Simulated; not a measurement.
**ScF3 in the ReO3-type structure**

Level of theory: DFT, PBE with spin–orbit coupling, two-component spinors; plane waves to 420 eV with PAW datasets, Γ-centred 6×6×6 mesh, 0.05 eV Gaussian smearing. The datasets are the program's generated set soft_2.

```
Sc F
1.0
     4.06305    0.00000    0.00000
     0.00000    4.06305    0.00000
     0.00000    0.00000    4.06305
Sc F
1 3
Cartesian
  0.0000 0.0000 0.0000
  2.0315 0.0000 0.0000
  0.0000 0.0000 2.0315
  0.0000 2.0315 0.0000
```

The start was a prototype's sites filled with these elements; the Crystallography Open Database holds the compound in this structure. The ideal cubic cell shuts out tilts of the octahedra, which such structures often take.

The cell has space group Pm-3m (read at 0.01 Å). In it the stress is 0.00, 0.00, 0.00, 0.00, 0.00, 0.00 GPa and the largest force component 0.000 eV/Å. Each change below starts from this cell, without further relaxation. Stress is in GPa, positive in compression, in the order xx, yy, zz, yz, xz, xy; energies are counted from the cell above.

Question: One atom was moved along a Cartesian axis, and these forces appeared. Which atom, and about how far?
| atom | Fx (eV/Å) | Fy | Fz |
| --- | --- | --- | --- |
| Sc1 | 0.000 | 0.000 | 0.007 |
| F2 | 0.000 | 0.000 | -0.008 |
| F3 | 0.000 | 0.000 | 0.034 |
| F4 | 0.000 | 0.000 | -0.033 |

Answer: Atom 4 (F) is moved by 0.02 Å along z; the energy changes by 0.3 meV per cell.

Question: What stress follows from an engineering strain of 2 % in yz, atoms carried along?

Answer: 0.00, 0.00, 0.00, -0.38, 0.00, 0.00 GPa; the energy changes by 1.7 meV per cell.
The change of the stress over the strain gives a clamped-atom stiffness of about 18.8 GPa for this component.
In a harmonic crystal the energy would rise by V(½Cε² − σ₀ε), with σ₀ the stress of the unstrained cell, = 1.6 meV, close to the run's value; the rest is anharmonic or numerical. The relaxed cell is 4 % larger in volume than the cell of this structure in the Crystallography Open Database (16.15 Å³/atom, 2014).

Cost: 3 timed runs behind this (inputs of 4 atoms) took 14 to 34 s of wall time each, on 4 threads of Arm Neoverse N1. Launch command: `dft run input.yaml --threads 4 --pin off --max-ram 7168MiB --backend cpu --events-out ev --progress --plain --runs-dir out`. The hosts were shared with other jobs. The program was a development build.
